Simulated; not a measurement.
input.yaml

```yaml
crystal:
  lattice:
    - [5.4225484584, 0.0, 0.0]
    - [0.0, 5.4225484584, 0.0]
    - [0.0, 0.0, 5.4225484584]
  atoms:
    - { symbol: Ge, position: [1.0, 1.0, 0.0] }
    - { symbol: Ge, position: [0.5, 0.5, 0.5] }
    - { symbol: Ge, position: [0.25, 0.0, 0.5] }
    - { symbol: Ge, position: [0.75, 0.0, 0.5] }
    - { symbol: Ge, position: [0.5, 0.25, 0.0] }
    - { symbol: Ge, position: [0.5, 0.75, 1.0] }
    - { symbol: Ge, position: [0.0, 0.5, 0.25] }
    - { symbol: Ge, position: [0.0, 0.5, 0.75] }
hamiltonian:
  xc: pbe
  pseudopotentials:
    kind: paw
    paw:
      Ge: "pseudopotentials/Ge.paw"
basis:
  ecutwfc: 420
  fft_grid_basis: typed
kpoints:
  mp_grid: { grid: [6, 6, 6], shift: [0, 0, 0] }
magnetization:
  spin_polarized: false
scf:
  occupations: { method: fermi_dirac, width: 0.1 }
```

and its output:

```
Engine: dft, x86_64-unknown-linux-gnu
Pseudopotentials: kind: paw
Pseudopotential: Ge, paw, valence charge 14, recommended cutoff 420 eV (normal) 
Functional definition: PBE
  parameter kappa = 0.804
  parameter beta = 0.06672455060314922
  exchange = pbe_x(kappa = kappa, mu = beta*pi^2/3)
  correlation = pbe_c(beta = beta)
Crystal: 8 atoms, lattice volume = 159.445 Å³
Basis set: ecut = 420 eV, 3119 PW (Γ)
Bands: 64, of which v1, the nominal top of the filled ones, is band 56 counted from 1 (55 counted from 0)
Symmetry: 48 space group operations
Space group: Pm-3n (ITA 223), of the structure as read, at distance tolerance 5.4e-5 Å
k-points: 20 of 216
Non-local potential: Ge, projectors of the file, l = 0: 2, l = 1: 2, l = 2: 3, l = 3: 1
PAW form: soft (Blöchl's): semilocal exchange-correlation on the pseudo side does not see the compensation charge
PAW one-centre angular grid: Ge, 590 points (default); XC on 64 Gauss nodes
Initial density: superposition of atomic densities (neutral atoms: chi_scale 0, normalization atom), corrected by the library's trained network
Initial wavefunctions: pseudopotential atomic-orbital guess
Functional: x = pbe(κ = 0.804, μ = 0.2195149727645171), c = pbe(β = 0.06672455060314922)
SCF iter   1: F=—  HF=-34356.860272 eV  |F-HF|=—  |Δ(HF+E_count)|=         —  Δρ=8.30e-4  dr2=9.90e-4  ethr=1.77e-3  ⟨swp⟩=5.7  Hψ=4304  notcnv=0
SCF iter   2: F=—  HF=-34356.857855 eV  |F-HF|=—  |Δ(HF+E_count)|=   2.42e-3  Δρ=5.43e-4  dr2=4.28e-4  ethr=8.84e-7  ⟨swp⟩=2.0  Hψ=2576  notcnv=0
SCF iter   3: F=—  HF=-34356.857873 eV  |F-HF|=—  |Δ(HF+E_count)|=   1.81e-5  Δρ=3.13e-4  dr2=1.81e-4  ethr=3.83e-7  ⟨swp⟩=2.0  Hψ=2136  notcnv=0
SCF iter   4: F=—  HF=-34356.857908 eV  |F-HF|=—  |Δ(HF+E_count)|=   3.53e-5  Δρ=1.14e-4  dr2=1.23e-5  ethr=1.62e-7  ⟨swp⟩=3.0  Hψ=2547  notcnv=0
SCF iter   5: F=—  HF=-34356.857898 eV  |F-HF|=—  |Δ(HF+E_count)|=   1.01e-5  Δρ=4.08e-5  dr2=1.89e-6  ethr=1.10e-8  ⟨swp⟩=2.0  Hψ=2382  notcnv=0
SCF iter   6: F=—  HF=-34356.857898 eV  |F-HF|=—  |Δ(HF+E_count)|=   1.83e-7  Δρ=1.37e-5  dr2=1.60e-7  ethr=1.69e-9  ⟨swp⟩=2.0  Hψ=2406  notcnv=0
SCF iter   7: F=-34356.857898 eV  HF=-34356.857898 eV  |F-HF|=6.89e-8  |Δ(HF+E_count)|=   2.73e-7  Δρ=5.96e-6  dr2=2.59e-8  ethr=8.93e-11  ⟨swp⟩=2.3  Hψ=2494  notcnv=0
SCF 1 converged in 7 iterations: F = -34356.857898 eV  dr2 = 2.59e-8
SCF converged after 7 iterations
Free energy (F): -34356.857898 eV
Harris-Foulkes:  -34356.857898 eV  (|F-HF|=6.89e-8)
Internal energy: -34356.718770 eV  (E = F + TS)
E sigma→0 (E₀):  -34356.788334 eV
Entropy (-TS):   -0.139128 eV (-17.391 meV/atom)
Fermi energy:    10.343796 eV
--- Per-component energies (eV) ---
  E_band       = -987.850598
  E_kinetic    = 877.134016
  E_local      = -17419.977620  (includes V_loc(G=0)·N_el)
  E_nonlocal   = 3317.068360
  E_hartree    = 7596.795595
  E_xc         = -602.968517
  E_vxc        = -513.457123  (∫ρ·V_xc dr)
  E_paw        = -16125.716178  (= ΣΔE_a)
  E_vpaw       = -2442.233656  (= ΣTr[D̂ρ^β])
  E_aug_tail   = 0.002563  (compensation charges beyond the density's cutoff)
  E_ewald      = -11999.056988
  E_smearing   = -0.139128  (= −TS)
  E_closure    = -0.000000  (closes the sum)
  Σ components = -34356.857898   (vs F -34356.857898, Δ=0.00e0)
```

The run behind this (8 atoms in its input) took 8.7 s of wall time on 2 threads (processor not recorded). The program was a development build.
